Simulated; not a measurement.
KH in the zincblende structure, relaxed with r2SCAN. It is cubic, F-43m (No. 216); conventional cell a = 6.208 Å, 29.91 Å³ an atom. Around K lie 4 H at 2.69 Å; around H lie 4 K at 2.69 Å.

The axes x, y and z are those of this cell:
```yaml
crystal:
  lattice:
    - [0.00000, 3.10423, 3.10423]
    - [3.10423, 0.00000, 3.10423]
    - [3.10423, 3.10423, 0.00000]
  atoms:
    - { symbol: K, position: [0.00000, 0.00000, 0.00000] }
    - { symbol: H, position: [0.25000, 0.25000, 0.25000] }
```

Unstrained: With PBE the valence top lies at X and the conduction bottom at L, 3.645 eV higher; the smallest vertical gap, at X, is 3.805 eV. r2SCAN gives an indirect gap of 3.946 eV, from X to L; the least direct gap is 4.182 eV at X. The HSE06 gap is indirect, 4.598 eV (X to L), below the direct gap of 4.819 eV at X. Meshes: PBE 8×8×8, r2SCAN 8×8×8, HSE06 6×6×6. Strains are changes of length per length. After each strain the atoms were relaxed again with r2SCAN within the symmetry that the strain leaves, so tilts or polar shifts that break it weren't tested; points keep the names that they have in the unstrained zone. Under uniaxial strain the other axes carry as much stress as the strained one: the cell is very soft in shear and may be mechanically unstable. Note: simulated data, non-magnetic, for a generated structure that need not be the stable one.

**Question.** Estimate what uniaxial -2.26 % along x, other directions held does to the gap.

**Answer.** PBE: the gap goes from 3.645 to 3.661 eV (+0.016 eV). r2SCAN: the gap goes from 3.946 to 3.960 eV (+0.014 eV). HSE06: the gap goes from 4.598 to 4.618 eV (+0.020 eV). The r2SCAN energy rises by 0.3 meV an atom.

**Question.** Apply biaxial +4.29 % in x and y, z held. How far does the gap move, against the unstrained cell?

**Answer.** PBE: the gap goes from 3.645 to 3.523 eV (-0.122 eV). r2SCAN: the gap goes from 3.946 to 3.826 eV (-0.120 eV). HSE06: the gap goes from 4.598 to 4.447 eV (-0.151 eV). The r2SCAN energy rises by 7.2 meV an atom.

**Question.** Apply uniaxial -1.76 % along z, other directions held. How far does the gap move, against the unstrained cell?

**Answer.** PBE: the gap goes from 3.645 to 3.657 eV (+0.012 eV). r2SCAN: the gap goes from 3.946 to 3.957 eV (+0.011 eV). HSE06: the gap goes from 4.598 to 4.613 eV (+0.015 eV). The r2SCAN energy rises by 0.2 meV an atom.

The meshes of the hybrids are coarse, so their gaps aren't converged to the digits shown.

Wall times with 2 atoms in the input: PBE single point (4 runs), 1.1 to 1.9 s each; r2SCAN single point (4 runs), 3.3 to 5.8 s each; HSE06 single point (4 runs), 25 to 61 s each. They ran on 2 to 4 threads (processor not recorded). Each time covers all that its run computed. The program was a development build.
